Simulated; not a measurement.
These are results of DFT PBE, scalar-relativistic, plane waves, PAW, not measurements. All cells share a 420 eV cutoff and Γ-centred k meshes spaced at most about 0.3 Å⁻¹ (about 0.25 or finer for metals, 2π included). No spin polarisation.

Temperature and zero-point effects are left out.

Compare these two cells of ScGa5, each relaxed at this level.

A.

```
Sc Ga
1.0
     4.57155    0.00000    0.00000
    -2.28577    3.95907    0.00000
     0.00000    0.00000    5.93739
Sc Ga
1 5
Cartesian
  0.0000 0.0000 2.9687
  0.0000 2.6394 4.5441
  2.2858 1.3197 4.5441
  2.2858 1.3197 1.3933
  0.0000 2.6394 1.3933
  0.0000 0.0000 0.0000
```

B.

```
Sc Ga
1.0
     2.05799   -6.05398    0.00000
     2.05799    6.05398    0.00000
     0.00000    0.00000    4.33051
Sc Ga
1 5
Direct
  0.00000 0.00000 0.00000
  0.50000 0.50000 0.50000
  0.32801 0.67199 0.00000
  0.82957 0.17043 0.50000
  0.67199 0.32801 0.00000
  0.17043 0.82957 0.50000
```

Question: Which form is favoured at zero pressure, and by what margin per atom?

Answer: A is lower, by 14 meV/atom. A has space group P6/mmm (No. 191), 17.9 Å³/atom and no gap on its mesh; B has Sc and Ga ordered on fcc sites, space group Cmmm (No. 65), 18.0 Å³/atom and no gap. Counting all near atoms (those within 1.25 times the shortest distance at each site; a slash parts the counts of unlike sites), A has Sc 14, Ga 11/14 and B has Sc 12, Ga 12. In A, around Sc lie 14 Ga at 2.97–3.07 Å; Ga on a site of symmetry 3m has 4 Ga at 2.64–2.79 Å, 3 Ga at 2.98 Å, 3 Sc at 3.07 Å and 1 Ga at 3.15 Å; Ga on a site of symmetry 6/mmm has 2 Sc at 2.97 Å and 12 Ga at 2.98 Å. In B, Sc has 12 Ga at 2.93–2.99 Å; around Ga on a site of symmetry mmm lie 8 Ga at 2.91–3.00 Å and 4 Sc at 2.99 Å; Ga on a site of symmetry m2m has 10 Ga at 2.79–3.00 Å and 2 Sc at 2.93 Å; 1 more site not described. Both come from invented guesses. The lowest form computed isn't among them: it has space group P4/mmm (No. 123), 18.7 Å³/atom and lies 14 meV/atom below the best shown.

For metals, differences of a few meV/atom aren't resolved. Cells relaxed within their symmetry can be saddle points. Some structure types and database cells were kept out of the candidates from the start, so a known form may be missing.
